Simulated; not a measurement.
# Two self-consistent states of Mn6SnPdN2

An SCF can end in more than one state. Here Mn6SnPdN2, a stack of two films, is run from each state found earlier: which lies lowest, and what else changes?

Method: DFT, r2SCAN, plane waves, PAW.

## (1) The structure

Cell: a = 4.084 Å, b = 4.092 Å, c = 8.768 Å, α = 89.63°, β = 89.88°, γ = 90.15°. First neighbours, in Å of the first eight atoms: Sn1: 1 Pd at 2.22; Mn2: 1 N at 1.74; Mn3: 2 N at 1.93 to 2.17; Mn4: 1 N at 2.43, 1 Mn at 2.44, 2 Sn at 2.67 to 2.70; N5: 5 Mn at 1.74 to 2.43; Pd6: 1 Sn at 2.22; Mn7: 2 N at 1.96 to 2.17; Mn8: 1 N at 1.79.

Coordinates:

```xyz
10
Lattice="4.0841 -0.0055 0.0044 -0.0055 4.0924 0.0134 0.0096 0.0288 8.7682" Properties=species:S:1:pos:R:3 pbc="T T T"
Sn    2.1548    0.1932    1.0628
Mn    2.2209    2.4786    3.2590
Mn    4.0346    0.3842    3.1823
Mn    3.8890    2.2241    0.9281
N     3.9616    2.5494    3.3327
Pd    3.0913    0.0837    7.8158
Mn    0.8060    0.2288    5.6338
Mn    0.9584    2.3589    7.5364
Mn    2.9254    2.1821    5.9485
N     1.0679    2.3776    5.7476
```

The states: A, Mn2 down, Mn3 up, Mn4 up, Mn7 down, Mn8 down, Mn9 up (collinear spin); B, Mn2 up, Mn3 down, Mn4 up, Mn7 up, Mn8 down, Mn9 up (collinear spin). Each run reads its own saved solution as saved_state.

## (2) Run from state A

input.yaml reads:

```yaml
crystal:
  lattice:
    - [4.084099, -0.005478, 0.00444]
    - [-0.005478, 4.092439, 0.01335]
    - [0.009572, 0.028785, 8.768227]
  atoms:
    - { symbol: Sn, position: [0.527391, 0.047064, 0.120872] }
    - { symbol: Mn, position: [0.543724, 0.603771, 0.370489], spin: 4.5 }
    - { symbol: Mn, position: [0.987144, 0.09266, 0.362294], spin: 4.5 }
    - { symbol: Mn, position: [0.952725, 0.54401, 0.10454], spin: 4.5 }
    - { symbol: "N", position: [0.969955, 0.621592, 0.378645] }
    - { symbol: Pd, position: [0.754855, 0.015193, 0.890974], spin: 1.0 }
    - { symbol: Mn, position: [0.19592, 0.051643, 0.642344], spin: 4.5 }
    - { symbol: Mn, position: [0.233431, 0.570677, 0.858521], spin: 4.5 }
    - { symbol: Mn, position: [0.715401, 0.529403, 0.677243], spin: 4.5 }
    - { symbol: "N", position: [0.260721, 0.57672, 0.654497] }
kpoints:
  mp_grid: { grid: [5, 5, 2], shift: [0.0, 0.0, 0.5] }
magnetization:
  spin_polarized: true
scf:
  occupations: { method: fermi_dirac }
  lower_state_search: "off"
  max_iter: 200
hamiltonian:
  pseudopotentials: { kind: paw }
  xc: r2scan
basis:
  ecutwfc: 500
  fft_grid_basis: typed
output:
  forces: true
  stress: true
  eigenvalues: true
  bader: true
  populations: true
  elf: true
  write_potential: true
  volumetric_format: npy
  dos:
    e_range: [-12, 8]
    de: 0.05
    projected: { site_lists: { Mn: [Mn], "N": ["N"], Pd: [Pd], Sn: [Sn] } }
  write_density: true
checkpoint:
  read: saved_state
```

On the command line:

```console
$ dft run input.yaml --threads 2 --pin off --max-ram 5120MiB --backend cpu --events-out ev --progress --plain --runs-dir out
```

Log (excerpt; [...] marks lines left out):

```text
Warning: RAYON_NUM_THREADS=2 ignored (pool sized by the plan → 2); use --threads N
[...]
Pseudopotentials: kind: paw
Pseudopotential: Sn, paw, valence charge 14, recommended cutoff 500 eV (meta_gga), Sn.paw
Pseudopotential: Mn, paw, valence charge 15, recommended cutoff 500 eV (meta_gga), Mn.paw
Pseudopotential: N, paw, valence charge 5, recommended cutoff 500 eV (meta_gga), N.paw
Pseudopotential: Pd, paw, valence charge 18, recommended cutoff 500 eV (meta_gga), Pd.paw
Functional definition: r2SCAN
[...]
Crystal: 10 atoms, lattice volume = 146.549 Å³
Basis set: ecut = 500 eV, 3753 PW (Γ), exchange–correlation on 120×120×256 points (64 copies of the dense FFT grid, shifted against one another)
Bands: 96, of which v1, the nominal top of the filled ones, is band 66 counted from 1 (65 counted from 0)
Symmetry: 1 space group operations
Space group: P1 (ITA 1), of the structure as read, at distance tolerance 5.3e-5 Å
Magnetic group: BNS 1.1 (UNI 1), of the structure as read, at distance tolerance 5.3e-5 Å
k-points: 25 of 50 (time reversal used)
[...]
Starting moments: Σ|m| = 28 μB on 7 of 10 sites; this step starts from the density that it was given
[...]
SCF iter   1: F=-37217.411338 eV  HF=-37216.175563 eV  |F-HF|=1.24e0  |Δ(HF+E_count)|=         —  Δρ=7.32e-3 (↑7.32e-3 ↓6.85e-3)  dr2=7.74e-3  dr2_τ=2.88e-2  dr2_m=6.22e-2  M=0.039 μB ∫|m|=24.163 μB  β_m=0.30  ethr=5.93e-6  ⟨swp⟩=2.7  Hψ=27707  notcnv=0
[...]
spin=Collinear: Kerker preconditioning applied to the charge; magnetization (m = ρ↑ − ρ↓) channel mixes plain (no charge-response kernel on spin).
[...]
WARN: the starting moments were not kept: 3 of 7 ended reversed and 3 kept their direction, counting a site from 0.1 of the cell's largest site moment. The largest reversed, site 6 (counted from 0, in the order of the report's site_moments_mub), started with +4.5 μB and closes at -3.4e0 [...]
--- Forces (eV/Å), atoms counted from 1 ---
  atom   1  Sn    -4.27024209     0.66189116     5.03707114
  atom   2  Mn    -3.79163962    -0.31018964     0.01989281
  atom   3  Mn     0.46822762     0.64208176     0.32161521
  atom   4  Mn     0.64480120     0.14919088     1.28037045
  atom   5  N      2.65058269    -0.88536742    -1.09911659
  atom   6  Pd     2.34505954     0.19152873    -5.78295864
  atom   7  Mn     0.72260655     0.69437037    -0.17472524
  atom   8  Mn     0.60760650    -0.39877411     2.94104298
[...]
--- Stress (GPa, compression-positive) ---
        3.995846      -0.581242      -6.148144
       -0.581268      -5.823710      -0.725941
       -6.148143      -0.725933      18.607819
  P = ⅓ Tr σ = 5.5933 GPa (55.933 kbar)
--- Band table (eV; the first three rows and the last of 50) ---
[...]
--- Löwdin populations: 10 sites ---
  site symbol       q [e]    m [muB]
     0     Sn     15.0898    -0.1365
     1     Mn     14.2254    -3.8037
     2     Mn     14.2556     3.8701
     3     Mn     14.2885     4.1207
     4      N      6.0341    -0.0488
     5     Pd     17.4271    -0.0427
     6     Mn     14.3205    -4.0388
     7     Mn     14.4785    -3.7699
     8     Mn     14.3860     3.9256
     9      N      6.0345    -0.0239
  spilling = 0.011062 (of n_electrons = 132.000000)
--- Bader charges: 10 sites ---
  site symbol  charge [e]  shift [e]    m [muB]
     0     Sn     -0.2827     0.0058    -0.1125
     1     Mn      0.8245     0.0043    -3.7725
     2     Mn      0.7161     0.0016     3.8084
     3     Mn      0.5378     0.0004     4.0325
     4      N     -1.5302     0.0056    -0.0291
     5     Pd     -1.0099     0.0055     0.0147
     6     Mn      0.7992     0.0012    -4.0174
     7     Mn      0.6888     0.0034    -3.7185
     8     Mn      0.8058     0.0020     3.8903
     9      N     -1.5495     0.0069    -0.0373
  estimated error of the sums over rays = 6.5e-4 e
```

Run time: 1.9 min. Hardware: 2 threads of an x86-64 CPU, shared host; peak memory 1.1 GiB.

## (3) What state A looks like

States per cell by energy window, from dos.tsv and pdos.tsv (tetrahedra; eV from the Fermi level):

```csv
from,to,total,up,down,Mn s,Mn d,N p,Pd d,Sn p
-8.0,-7.0,1.10,0.37,0.73,0.19,0.32,0.54,0.02,0.01
-7.0,-6.0,5.54,2.69,2.84,0.68,1.68,2.61,0.13,0.25
-6.0,-5.0,5.17,2.78,2.39,0.44,1.82,1.84,0.47,0.41
-5.0,-4.0,10.63,5.45,5.18,0.50,4.99,1.00,3.07,0.82
-4.0,-3.0,16.38,8.52,7.88,0.46,12.05,0.46,2.74,0.40
-3.0,-2.0,10.67,5.49,5.19,0.43,6.68,0.90,2.04,0.31
-2.0,-1.0,5.91,2.49,3.42,0.39,3.15,0.80,0.61,0.54
-1.0,0.0,4.44,2.17,2.26,0.43,2.27,0.38,0.24,0.57
0.0,1.0,6.22,3.11,3.10,0.37,4.44,0.23,0.16,0.33
1.0,2.0,10.00,4.96,5.03,0.42,8.38,0.23,0.14,0.21
2.0,3.0,9.88,4.78,5.09,0.47,7.50,0.67,0.11,0.43
3.0,4.0,5.87,2.99,2.88,0.55,3.07,0.71,0.04,0.52
4.0,5.0,3.50,1.87,1.64,0.57,1.11,0.36,0.02,0.22
```

Gathered by element (positive charge: electrons given up): Löwdin charges also hold the electrons that the projection spills.

```csv
element,atoms,Bader charge (e),Bader volume (Å³),Löwdin charge (e),"Bader moment, size (μB)"
Sn,1,-0.28,23.0,-1.09,0.11
Mn,6,+0.54 to +0.82,12.5 to 13.8,+0.52 to +0.78,3.72 to 4.03
N,2,-1.55 to -1.53,11.1 to 12.1,-1.03,0.03 to 0.04
Pd,1,-1.01,20.7,+0.57,0.01
```

Löwdin charges rest on a small set of atomic orbitals that misses 1.1 % of the electrons, so they need not add up to the cell's charge and can differ from Bader's even in sign.

The main site moments: Mn2 down, Mn3 up, Mn4 up, Mn7 down, Mn8 down, Mn9 up.

## (4) State B: the run

Changes to input.yaml since step 2:

```diff
@@ -8,8 +8,8 @@
     - { symbol: Mn, position: [0.543724, 0.603771, 0.370489], spin: 4.5 }
-    - { symbol: Mn, position: [0.987144, 0.09266, 0.362294], spin: 4.5 }
+    - { symbol: Mn, position: [0.987144, 0.09266, 0.362294], spin: -4.5 }
     - { symbol: Mn, position: [0.952725, 0.54401, 0.10454], spin: 4.5 }
     - { symbol: "N", position: [0.969955, 0.621592, 0.378645] }
-    - { symbol: Pd, position: [0.754855, 0.015193, 0.890974], spin: 1.0 }
+    - { symbol: Pd, position: [0.754855, 0.015193, 0.890974], spin: -1.0 }
     - { symbol: Mn, position: [0.19592, 0.051643, 0.642344], spin: 4.5 }
-    - { symbol: Mn, position: [0.233431, 0.570677, 0.858521], spin: 4.5 }
+    - { symbol: Mn, position: [0.233431, 0.570677, 0.858521], spin: -4.5 }
     - { symbol: Mn, position: [0.715401, 0.529403, 0.677243], spin: 4.5 }
@@ -34,3 +34,2 @@
   eigenvalues: true
-  bader: true
   populations: true
```

On the command line:

```console
$ dft run input.yaml --threads 2 --pin off --max-ram 5120MiB --backend cpu --events-out ev --progress --plain --runs-dir out
```

Log (excerpt; [...] marks lines left out):

```text
Warning: RAYON_NUM_THREADS=2 ignored (pool sized by the plan → 2); use --threads N
[...]
[... 6 set-up lines as earlier in the session ...]
[...]
Crystal: 10 atoms, lattice volume = 146.549 Å³
Basis set: ecut = 500 eV, 3753 PW (Γ), exchange–correlation on 120×120×256 points (64 copies of the dense FFT grid, shifted against one another)
Bands: 96, of which v1, the nominal top of the filled ones, is band 66 counted from 1 (65 counted from 0)
[... 1 set-up line as earlier in the session ...]
[...]
  atom   4  Mn     0.46982347     0.16030840     1.15950256
  atom   5  N      2.67907002    -0.97592139    -0.87342191
  atom   6  Pd     2.33185583     0.23105386    -5.70816787
  atom   7  Mn     0.92779256     0.58778009     0.26121283
  atom   8  Mn     0.39780201    -0.36779270     2.58411657
[...]
--- Stress (GPa, compression-positive) ---
        5.398111      -0.572438      -4.924567
       -0.572447      -7.039579      -0.805112
       -4.924556      -0.805120      18.057021
  P = ⅓ Tr σ = 5.4719 GPa (54.719 kbar)
--- Band table (eV; the first three rows and the last of 50) ---
[...]
--- Löwdin populations: 10 sites ---
  site symbol       q [e]    m [muB]
     0     Sn     15.0719    -0.1811
     1     Mn     14.2481     3.7857
     2     Mn     14.2419    -3.8690
     3     Mn     14.2933     4.0631
     4      N      6.0273     0.0354
     5     Pd     17.4163     0.0453
     6     Mn     14.3459     3.9796
     7     Mn     14.4590    -3.8002
     8     Mn     14.4016     3.9355
     9      N      6.0382    -0.0751
  spilling = 0.011036 (of n_electrons = 132.000000)
```

Wall time 66 s (2 threads of an x86-64 CPU, shared host); peak memory 1.2 GiB.

## (5) What state B looks like

Counts of states in windows (eV from the Fermi level; tetrahedra), total and projected:

```csv
from,to,total,up,down,Mn s,Mn d,N p,Pd d,Sn p
-8.0,-7.0,1.26,0.80,0.47,0.22,0.36,0.62,0.02,0.01
-7.0,-6.0,5.51,2.93,2.59,0.66,1.67,2.62,0.14,0.25
-6.0,-5.0,5.57,2.89,2.68,0.45,2.00,1.87,0.57,0.47
-5.0,-4.0,11.51,6.33,5.16,0.51,5.52,1.00,3.38,0.81
-4.0,-3.0,14.50,9.11,5.38,0.42,10.66,0.40,2.43,0.30
-3.0,-2.0,11.34,6.56,4.79,0.39,7.31,0.86,2.07,0.38
-2.0,-1.0,6.08,3.15,2.93,0.44,3.33,0.85,0.46,0.57
-1.0,0.0,4.16,2.07,2.08,0.41,2.20,0.31,0.22,0.50
0.0,1.0,6.35,2.49,3.87,0.38,4.50,0.24,0.20,0.35
1.0,2.0,10.22,4.08,6.13,0.45,8.44,0.29,0.13,0.24
2.0,3.0,9.25,3.96,5.28,0.42,7.00,0.64,0.09,0.43
3.0,4.0,6.06,2.30,3.76,0.58,3.28,0.65,0.04,0.49
4.0,5.0,3.80,1.52,2.27,0.61,1.26,0.40,0.02,0.24
```

Gathered by element (positive charge: electrons given up): Löwdin charges also hold the electrons that the projection spills.

```csv
element,atoms,Löwdin charge (e),"sphere moment, size (μB)"
Sn,1,-1.07,0.03
Mn,6,+0.54 to +0.76,2.94 to 3.71
N,2,-1.04 to -1.03,0.00 to 0.05
Pd,1,+0.59,0.05
```

Löwdin charges rest on a small set of atomic orbitals that misses 1.1 % of the electrons, so they need not add up to the cell's charge and can differ from Bader's even in sign.

The main site moments: Mn2 up, Mn3 down, Mn4 up, Mn7 up, Mn8 down, Mn9 up.

## (6) Results

```csv
state,free energy (meV/atom),largest site moment (μB),size of the net moment (μB/cell),gap (eV),pressure (GPa),largest force (eV/Å),SCF cycles
A,0.0,3.75,0.06,metal,5.6,6.64,14
B,6.1,3.71,7.77,metal,5.5,6.61,13
```

**Reading.** State A lies lowest, 6.1 meV per atom under state B. The atoms are far from rest (forces to 6.6 eV/Å), so order and character hold for this geometry alone. Every run converged, so convergence alone does not show that a state is the lowest.

Keep in mind: the k mesh is coarse for a cell without a gap.
